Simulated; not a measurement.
A crystal relaxed with r2SCAN has space group Pbcn (No. 60) and a = 4.071 Å, b = 5.030 Å, c = 4.483 Å.

```json
{"atom": "Si", "site": "4c", "x": "0.0000", "y": "0.6519", "z": "0.7500"}
{"atom": "Xx", "site": "8d", "x": "0.7688", "y": "0.3821", "z": "0.9196"}
```

The r2SCAN gap is direct at Γ: 6.75 eV. HSE06 gives a direct gap of 7.86 eV at Γ. With PBE the gap is 5.81 eV and direct, at Γ. Meshes: r2SCAN 6×6×6, HSE06 4×4×4, PBE 6×6×6.

Q: Which element is Xx?
A. O
B. Te
C. S
D. Se

A: A. Xx is O: SiO2 on the sites of polar orthorhombic HfO2 (relaxed group Pbcn). Around Si lie 6 O at 1.76–1.82 Å; around O lie 3 Si at 1.76–1.82 Å.

Values at 0 K without nuclear motion; spin polarisation is off, and the phase may be a hypothetical one.

The meshes of the hybrids are coarse, so their gaps aren't converged to the digits shown.

Time and hardware: 6 timed runs behind this (inputs of 12 atoms) took 2.3 to 37 s of wall time each (median 9.9 s), on one NVIDIA H100 GPU, with 2 threads of AMD EPYC 7R13 (Zen 3). The hosts were shared, so the times are rough. The program was a development build.
